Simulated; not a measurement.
GaN (honeycomb monolayer) was relaxed with 5 functionals in a PAW code, cell and atoms free, the symmetry of the start kept (meshes: PBE 12×12×1, r2SCAN 12×12×1, PBEsol 12×12×1, LDA 12×12×1, HSE06 6×6×1). Simulation only: spin-unpolarised, and no claim that this is the phase found in nature.

The HSE06 result:
```
CELL_PARAMETERS angstrom
3.18236 0.00000 0.00000
-1.59118 2.75601 0.00000
0.00000 0.00000 24.60000
ATOMIC_POSITIONS crystal
Ga 0.33333 0.66667 0.33333
N 0.66667 0.33333 0.33333
```
The sheet repeats along a and b alone.

The sheet's in-plane cell has a = 3.182 Å, b = 3.182 Å (γ = 120.0°), and its outermost atoms lie 0.00 Å apart along the normal. Ga is surrounded by 3 N at 1.84 Å; N is surrounded by 3 Ga at 1.84 Å.

**Question.** What lattice does LDA give?

**Answer.** a = 3.154 Å; the area differs by -1.8 % from HSE06's. Around Ga lie 3 N at 1.82 Å; around N lie 3 Ga at 1.82 Å.

**Question.** How does the cell change with r2SCAN?

**Answer.** a = 3.181 Å; the area differs by -0.1 % from HSE06's. Around Ga lie 3 N at 1.84 Å; around N lie 3 Ga at 1.84 Å.

**Question.** Held at the r2SCAN cell, what mean stress do LDA and PBE find, and does its sign point to their own minimum?

**Answer.** Yes. LDA -1.78 N/m, and its relaxed area is -1.7 % from r2SCAN's; PBE +2.05 N/m, and its relaxed area is +2.0 % from r2SCAN's. Compression counts positive, so a positive stress asks for a larger cell.

Cost: 7 timed runs behind this (inputs of 2 atoms) needed 3.2 to 30 s of wall time each (median 4.8 s), on 2 threads of AMD EPYC 7R13 (Zen 3), plus one NVIDIA H100 GPU for 5 of the runs. Of these: LDA single point, 3.2 s on 2 threads; HSE06 relaxation, 30 s on one NVIDIA H100 GPU, with 2 threads. Each time covers all that its run computed. The hosts were shared, so the times are rough. The program was a development build.
